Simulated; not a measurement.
ScCl: convergence with ecutfock ratio

Input of the first run (ecutfock ratio 1); the others differ in this setting and in those tied to it:

input.yaml

```yaml
crystal:
  lattice:
    - [3.76160544, 0.0, 0.0]
    - [-1.88080272, 3.25764587, 0.0]
    - [0.0, 0.0, 4.83118917]
  atoms:
    - { symbol: Sc, position: [0.0, 0.0, 0.5] }
    - { symbol: Cl, position: [0.0, 0.0, 0.0] }
hamiltonian:
  xc: pbe0
  pseudopotentials: { kind: paw }
kpoints:
  mp_grid: { grid: [4, 4, 3] }
scf:
  occupations: { method: fermi_dirac, width: 0.1 }
  exx: { ecutfock_ratio: 1 }
output:
  forces: true
  stress: true
  eigenvalues: true
```

Potentials or basis: built-in PAW.

Run with:

```console
$ dft run input.yaml --threads 2 --pin off --max-ram 5632MiB --backend cpu --events-out ev --progress --plain --runs-dir out
```

The cell was built by a generator and needn't be a form met in nature.

Hardware: 2 threads of Arm Neoverse V1, with other jobs on the host.

Problem. The values tried are 1, 2, 3, 4, loosest first. From which on does the energy stay within 1 meV/atom of the tightest run that finished?

Solution. From 2 on.

```csv
ecutfock ratio,"energy less the tightest run, at zero smearing (meV/atom)",SCF cycles,CPU time (s),peak memory (GiB)
1,1.56,33,19,0.54
2,0.00,33,22,0.59
3,0.00,33,25,0.68
4,0.00,33,25,0.69
```

The tightest run that finished is the yardstick and may itself not be fully converged.

Caveat, for the tightest run too: the k mesh is coarse (spacing up to 0.48 Å⁻¹), so the values aren't converged, least of all with exact exchange; odd divisions of the mesh miss points on the zone boundary, where band edges often lie, so the gap on the mesh can be too wide.
